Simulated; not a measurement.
## Energy, volume and coordination in Tl2Cu2GeTe

The calculation used an electronic-structure code, DFT PBE, scalar-relativistic, plane waves, PAW. All cells share a 420 eV cutoff and Γ-centred k meshes spaced at most about 0.3 Å⁻¹ (about 0.25 or finer for metals, 2π included). No spin polarisation.

These are static total energies at zero pressure. Rows are sorted by volume; energies count from the lowest form computed. Coordination counts Ge or Te atoms around Cu and Tl (for each partner element, those within 1.25 times its shortest distance or 1.15 times the sum of covalent radii, where it is the nearest in units of that sum or under 1.3; the shortest distance is added where it exceeds 1.18 times the sum of covalent radii; a slash parts the counts of unlike sites).

| row | form | source | atoms | coordination | V (Å³/atom) | gap on mesh (eV) | ΔE (meV/atom) |
| --- | --- | --- | --- | --- | --- | --- | --- |
| 1 | P4mm | invented | 6 | Tl 4/4 from 3.4 Å, Cu 4 | 24.0 | 0 | 9 |
| 2 | Cmmm | invented | 6 | Tl 2 from 3.4 Å, Cu 3 | 24.9 | 0 | 121 |
| 3 | Pmm2 | invented | 6 | Tl 6 from 3.3 Å/6 from 3.4 Å, Cu 3 | 25.3 | 0 | ? |
| 4 | P-6m2 | invented | 6 | Tl 3 from 3.3 Å, Cu 3 | 25.9 | 0 | 67 |
| 5 | P4mm | invented | 6 | Tl 2 from 3.2 Å, Cu 4 | 25.9 | 0 | 117 |
| 6 | P-3m1 | invented | 6 | Tl 3, Cu 3 | 26.3 | 0 | 0 |

The cell of row 3:

```
Tl Cu Ge Te
1.0
     4.12820    0.00000    0.00000
     0.00000    4.76558    0.00000
     0.00000    0.00000    7.72564
Tl Cu Ge Te
2 2 1 1
Cartesian
  0.0000 0.0000 0.1635
  2.0641 0.0000 3.6324
  2.0641 2.3828 6.6125
  0.0000 2.3828 2.5322
  2.0641 2.3828 1.2462
  0.0000 2.3828 5.1272
```

Q: Estimate the missing energy, and say where the row ranks.

A: 64 meV/atom, which puts it above row 1 and level, within the accuracy, with row 4. Counting Ge or Te atoms around Cu and Tl, row 3 has Tl 6 from 3.3 Å/6 from 3.4 Å, Cu 3 and the lowest form (row 6) has Tl 3, Cu 3.

An observed structure of this formula, if there is one, may be missing.

The k mesh leaves some 4 meV/atom of noise in the energy of each metallic cell. No dispersion correction is applied, so the spacing and binding between layers, chains or molecules are poorly described (P4mm at 25.9 Å³/atom), and this can change margins and order among such cells. These runs have no spin–orbit coupling, which can matter for Te and Tl. Cells relaxed within their symmetry can be saddle points. Some candidate types were left out of the draw beforehand, so a known form may be missing.
